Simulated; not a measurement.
# Relaxing SiO

Theory: DFT PBE, scalar-relativistic, plane waves, PAW. Cutoff 420 eV, Γ-centred k mesh, Gaussian smearing, no spin polarisation in the final step.

The start puts SiO on the nickel arsenide structure type (P6_3/mmc, No. 194), with Si in place of Ni, O in place of As, at a guessed volume.

```xyz
4
Lattice="3.2218 0.0000 0.0000 -1.6109 2.7901 0.0000 0.0000 0.0000 4.6025" Properties=species:S:1:pos:R:3 pbc="T T T"
Si    0.0000    0.0000    0.0000
Si    0.0000    0.0000    2.3013
O     0.0000    1.8601    1.1506
O     1.6109    0.9300    3.4519
```

Steps on the 6×6×4 mesh (4 atoms). 6 of 8 steps are shown, and the free energy counts from the last. Trial steps that were taken back and renewals of the plane-wave basis can be among the rows.

```csv
step,ΔF (meV/atom),V (Å³/atom),P (GPa)
1,146.1,10.34,28.07
2,20.8,11.37,6.46
3,11.8,11.72,0.91
6,0.6,11.79,1.44
7,0.4,11.90,0.10
8,0.0,11.90,0.12
```

A final relaxation ran on a 18×18×10 mesh. The relaxed crystal, P6_3/mmc (No. 194):

Space group P6_3/mmc (No. 194). a = 3.451 Å, b = 3.451 Å, c = 4.631 Å, α = 90.00°, β = 90.00°, γ = 120.00°
```csv
atom,site,symmetry,x,y,z
Si,2a,-3m.,0.0000,0.0000,0.0000
O,2c,-6m2,0.3333,0.6667,0.2500
```

* Volume per atom: 11.94 Å³
* Density: 3.07 g/cm³
* Energy over the elements: -0.29 eV/atom
* Gap on the 18×18×10 mesh: 0 eV (a metal)

Formation energies are uncorrected and refer to the elements' standard structures at the same level (O₂ as a molecule).

The final run used a 18×18×10 mesh on its 4-atom cell and 0.10 eV smearing. For metals, differences of a few meV/atom aren't resolved.

Symmetry constrained the relaxation, so the result can be a saddle point.

Cost: 3 runs of about 0.34 core-minutes in all, on Intel Xeon 6975P-C (Granite Rapids) (shared hosts).